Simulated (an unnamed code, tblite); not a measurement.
## A script for RbH (GFN2-xTB)

These are simulated results from tblite 0.8.0, not measurements. The cell was built from a prototype and was relaxed with r2SCAN in plane waves (unnamed code). Not every such cell is a known phase. All runs are without spin polarisation.

The symmetry is Pm-3m (No. 221, cubic); conventional cell a = 3.568 Å, 22.72 Å³ an atom. Rb is surrounded by 8 H at 3.09 Å; H is surrounded by 8 Rb at 3.09 Å.

tblite solves periodic systems at the zone centre alone, so the script builds a cluster of 3×3×3 conventional cells (54 atoms), which folds in a coarse mesh of k points.

run.py reads:

```python
import json
from ase import Atoms
from ase.build import make_supercell
from ase.units import Bohr, GPa, Hartree
from tblite.interface import Calculator

atoms = Atoms(['Rb', 'H'],
              cell=[[3.568416, -0.0, 0.0], [-0.0, 3.568416, 0.0], [0.0, 0.0, 3.568416]],
              scaled_positions=[[-0.0, -0.0, -0.0], [0.5, 0.5, 0.5]],
              pbc=True)
cluster = make_supercell(atoms, [[3, 0, 0], [0, 3, 0], [0, 0, 3]])
calc = Calculator('GFN2-xTB', cluster.numbers, cluster.positions / Bohr, lattice=cluster.cell[:] / Bohr, periodic=cluster.pbc)
calc.set('temperature', 0.02 / Hartree)
calc.set('max-iter', 150)
res = calc.singlepoint()
levels = res.get('orbital-energies') * Hartree
nv = round(res.get('orbital-occupations').sum() / 2)
cells = len(cluster) // len(atoms)
out = {'energy_per_cell': res.get('energy') * Hartree / cells, 'homo': levels[nv - 1], 'lumo': levels[nv],
       'stress': (-res.get('virial') * Hartree / cluster.get_volume() / GPa).tolist(), 'charges': res.get('charges')[:len(atoms)].tolist(), 'electrons': 2 * nv / cells}
json.dump(out, open('results.json', 'w'))
for key, value in out.items():
    print(key, value)
```

Command: `python run.py`.

Output:

```
------------------------------------------------------------
  cycle        total energy    energy error   density error
------------------------------------------------------------
      1     -9.576578560649  -1.0601818E+01   3.6433710E-01
      2     -17.22682071706  -7.6502422E+00   4.8919503E-02
      3     -17.22800530961  -1.1845926E-03   2.7984842E-02
      4     -17.22922928447  -1.2239749E-03   4.9923473E-03
      5     -17.22932045581  -9.1171336E-05   3.6619500E-03
      6     -17.22947625428  -1.5579847E-04   1.2755367E-03
      7     -17.22950638774  -3.0133458E-05   6.8469404E-04
      8     -17.22951346757  -7.0798295E-06   5.7053899E-04
      9     -17.22953782905  -2.4361480E-05   1.6715269E-04
     10     -17.22954004381  -2.2147589E-06   3.5862936E-05
     11     -17.22954007889  -3.5085122E-08   2.8764453E-05
     12     -17.22954013480  -5.5913308E-08   1.1825265E-05
------------------------------------------------------------

energy_per_cell -17.36443213446322
homo -13.296742890645067
lumo -8.572021200639606
stress [[29.279253159665874, -1.2946339960094448e-05, -1.2946339786300343e-05], [-1.2946339960142471e-05, 29.279253159665842, -1.294633987750276e-05], [-1.294633978632019e-05, -1.2946339877486118e-05, 29.279253159665405]]
charges [0.45759515461285616, -0.4576008014150559]
electrons 2.0
```

The cycle table is in hartree for the whole cluster, and the lines after it are in eV (the energy for one cell). The printed stress is in GPa and positive in compression, and the pressure is its mean diagonal.

GFN2-xTB gives a gap of 4.72 eV. On the same cell, plane-wave PBE (unnamed code, 8×8×8 k points and the special points) gives a gap of 2.37 eV and r2SCAN a gap of 2.94 eV; on shared hosts these took about 1.3 and 3.6 core-seconds on the 2-atom cell. Semilocal gaps usually lie below measured ones. xTB was fitted to molecules, so gaps, charges and pressures of solids can be far off, and the gap also depends on the size of the cluster.

The same script was run on cells scaled at fixed shape and fractional coordinates:

| volume (Å³/atom) | energy (meV/atom) | pressure (GPa, positive in compression) | gap (eV) |
| --- | --- | --- | --- |
| 19.99 | 574.1 | 43.81 | 4.82 |
| 21.36 | 287.8 | 37.50 | 4.76 |
| 22.72 | 0.0 | 29.28 | 4.72 |
| 24.08 | -218.4 | 22.42 | 4.67 |
| 25.45 | -386.8 | 17.41 | 4.55 |

The minimum lies beyond the largest of these volumes.

xTB was fitted mostly to molecules, and a small cluster samples few k points, so gaps, pressures and kinks along a curve can be far from a solid's.
